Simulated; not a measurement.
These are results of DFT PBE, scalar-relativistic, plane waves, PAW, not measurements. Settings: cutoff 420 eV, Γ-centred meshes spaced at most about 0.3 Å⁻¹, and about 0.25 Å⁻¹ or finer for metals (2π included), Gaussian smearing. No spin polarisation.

Temperature and zero-point effects are left out.

Question: Which of these relaxed structures of ScIn₃SbP is the lowest in energy?
A.

```xyz
6
Lattice="5.4874 0.0000 0.0000 0.0000 5.4874 0.0000 0.0000 0.0000 5.7924" Properties=species:S:1:pos:R:3 pbc="T T T"
Sc    2.7437    2.7437    0.0000
In    0.0000    2.7437    2.8962
In    2.7437    0.0000    2.8962
In    2.7437    2.7437    2.8962
Sb    0.0000    0.0000    0.0000
P     0.0000    0.0000    2.8962
```

B.

```xyz
6
Lattice="3.9905 0.0000 0.0000 0.0000 3.9905 0.0000 0.0000 0.0000 11.6394" Properties=species:S:1:pos:R:3 pbc="T T T"
Sc    0.0000    0.0000    5.8197
In    0.0000    0.0000    8.7161
In    0.0000    0.0000    2.9233
In    1.9953    1.9953    5.8197
Sb    0.0000    0.0000    0.0000
P     1.9953    1.9953    0.0000
```

Answer: B. The other, A, lies 56 meV/atom higher. Forms: B P4/mmm; A P4/mmm. Counting P or Sb atoms around In and Sc (for each partner element, those within 1.25 times its shortest distance or 1.15 times the sum of covalent radii, where it is the nearest in units of that sum or under 1.3; a plus sign parts groups by distance over the sum of covalent radii; the shortest distance is added where it exceeds 1.18 times the sum of covalent radii; a slash parts the counts of unlike sites): B has Sc 2+8 from 5.8 Å, In 1/8 from 6.5 Å; A has Sc 4 from 3.9 Å, In 2/4 from 3.9 Å. Both come from invented guesses. The lowest form computed isn't among them: it has space group P4/mmm (No. 123), 29.8 Å³/atom and lies 263 meV/atom below the best shown. Even the lowest of the cells shown lies +0.29 eV/atom against the elements.

Spin–orbit coupling, which can matter for Sb, is left out. Cells relaxed within their symmetry can be saddle points. Some structure types and database cells were kept out of the candidates from the start, so a known form may be missing.
